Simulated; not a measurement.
## Ca2Pd3: reading a single point

```
CELL_PARAMETERS angstrom
-1.98302 2.07628 4.77059
4.09813 0.04939 0.03552
2.08180 6.23344 -4.73014
ATOMIC_POSITIONS crystal
Pd 0.06689 0.24761 0.63160
Pd 0.35788 0.69144 0.82967
Pd 0.92155 0.81751 0.34778
Ca 0.94740 0.97461 0.99215
Ca 0.50740 0.98069 0.51253
```

Method: PBE, no spin polarisation; PAW, plane waves to 420 eV, 4×5×3 (shifted by 0.5, 0, 0.5 steps) mesh, fermi-dirac occupations (width 0.1 eV), atoms fixed.

Stress: The pressure is -5.1 GPa (compression positive), so with the atoms held at these fractions the cell would first shrink; the forces are large, so a full relaxation may end otherwise. The principal stresses -6.8, -5.8, -2.7 GPa differ, so its shape would change too.
Formation energy: -0.01 eV an atom against the elements' usual phases (free molecules for gases, crystals otherwise, with no correction for O₂ or N₂), too near zero to call. Relaxing would lower it.
Forces: The largest is on Pd1: 1.29 eV/Å, components (-0.95, -0.72, 0.50). It makes 145° with the line to a nearest neighbour, Pd2 at 2.53 Å, pointing away from it.
Electronic structure: It is a metal, with about 2.3 states/eV a cell as the mean within 0.25 eV of the Fermi level.
Contacts: Pd–Pd at 2.53 Å: least valence density 0.44 e/Å³ and ELF 0.21 there. Pd–Ca at 2.78 Å: least valence density 0.21 e/Å³ and ELF 0.10 there. Both are smooth PAW fields, read partly inside the augmentation spheres.

Origin: a cell with a point defect, so it need not be a known compound. Caveats: the k mesh is coarse if the cell is a metal.

It took 28 s on 2 threads of Arm Neoverse N1, with other jobs on the host, peak memory 0.53 GiB, starting from a saved density. The time holds forces, stress, DOS, ELF.
